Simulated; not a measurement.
Theory: DFT PBE, scalar-relativistic, plane waves, PAW, and for the lanthanide a 4f-in-core norm-conserving potential. All cells share a 690 eV cutoff and Γ-centred k meshes spaced at most about 0.3 Å⁻¹ (about 0.25 or finer for metals, 2π included). No spin polarisation.

Each guess is relaxed in cell and atoms at zero pressure, on a coarse mesh first where it starts far from rest and then on a converged one. The steps can't lower the symmetry of the start, but it can rise. Energies are static (0 K, no zero-point motion).

Two unrelaxed guesses for TbS:

A.

```yaml
crystal:
  lattice:
    - [0.00000, 3.13117, 3.13117]
    - [3.13117, 0.00000, 3.13117]
    - [3.13117, 3.13117, 0.00000]
  atoms:
    - { symbol: Tb, position: [0.00000, 0.00000, 0.00000] }
    - { symbol: S, position: [0.75000, 0.75000, 0.75000] }
```

B.

```yaml
crystal:
  lattice:
    - [3.42522, 0.00000, 0.00000]
    - [0.00000, 3.42522, 0.00000]
    - [0.00000, 0.00000, 3.99652]
  atoms:
    - { symbol: Tb, position: [0.00000, 0.00000, 0.00000] }
    - { symbol: S, position: [0.50000, 0.50000, 0.50000] }
```

Question: Which guess leads to the lower structure, and by how much?

Answer: B ends lower, by 80 meV/atom. A: F-43m at 30.7 Å³/atom → F-43m (zinc blende type) at 28.9 Å³/atom; B: P4/mmm at 23.4 Å³/atom → Pm-3m (caesium chloride type) at 19.9 Å³/atom. Counting S atoms around Tb (those within 1.25 times the shortest such distance or 1.15 times the sum of covalent radii, 1.27 where that leaves under three), the end of A has Tb 4 and the end of B has Tb 8. End of A. Conventional cell: a = 6.141 Å. Tb is surrounded by 4 S at 2.66 Å; S has 4 Tb at 2.66 Å. End of B. Conventional cell: a = 3.413 Å. Tb is surrounded by 8 S at 2.96 Å and 6 Tb at 3.41 Å; S is surrounded by 8 Tb at 2.96 Å and 6 S at 3.41 Å.

Ends held by symmetry can be saddle points. Neither end is the lowest form computed: that has the rock salt type, space group Fm-3m (No. 225), is reached from a cell as deposited in COD and lies 0.35 eV/atom below the better end. In Pm-3m, F-43m an odd number of valence electrons (the lanthanide is held trivalent, its 4f shell in the core) allows no gap without spin; another valence of the lanthanide, a larger cell or a magnetic state could open one. Some structure types and database cells were kept out of the candidates from the start, so a known form may be missing.

The lanthanide is trivalent by construction, without f bands, f moments or other valences.
